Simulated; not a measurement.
Notes on SbSeI

```
Sb I Se
1.0
     8.44621    0.00000    0.00000
     0.00000   10.13346    0.00000
     0.00000    0.00000    4.13325
Sb I Se
4 4 4
Direct
  0.13000 0.12700 0.25000
  0.87000 0.87300 0.75000
  0.63000 0.37300 0.25000
  0.37000 0.62700 0.75000
  0.48000 0.82000 0.25000
  0.52000 0.18000 0.75000
  0.98000 0.68000 0.25000
  0.02000 0.32000 0.75000
  0.82500 0.04000 0.25000
  0.17500 0.96000 0.75000
  0.32500 0.46000 0.25000
  0.67500 0.54000 0.75000
```

Method: PBEsol, no spin polarisation; PAW, plane waves to 420 eV, 3×3×6 Γ-centred mesh, fermi-dirac occupations (width 0.1 eV), atoms fixed.

(1) What is the band gap?

(2) What does the stress say?

(3) Is it stable against the elements?

(4) What is the character of the valence top and the conduction bottom?

(5) Give the Bader charges.

Origin: a known structure type with other elements, at an estimated volume, so it need not be a known compound. Caveats: no spin-orbit coupling, which can shift this gap by tenths of an eV.

## Answers

(1) The gap is 0.99 eV, indirect (the least direct gap found is 1.22 eV).

(2) The pressure is 3.3 GPa (compression positive), so with the atoms held at these fractions the cell would first expand; the forces are large, so a full relaxation may end otherwise. The principal stresses -1.2, 5.3, 5.7 GPa differ, so its shape would change too.

(3) -0.24 eV an atom against the elements' usual phases (free molecules for gases, crystals otherwise, with no correction for O₂ or N₂), so it is bound against them; other compounds may still compete. Relaxing would lower it.

(4) Within 0.7 eV of the edges, the states project mainly on I p (43 %) and Se p (36 %) below the gap and on Sb p (54 %) and Se p (24 %) above it.

(5) Bader charges in e: Sb +0.94, Se -0.57, I -0.37. In the mean Sb gives up most and Se takes most.

The run behind this (12 atoms in its input) needed 4.3 min of wall time on one thread (processor not recorded). The program was a development build.
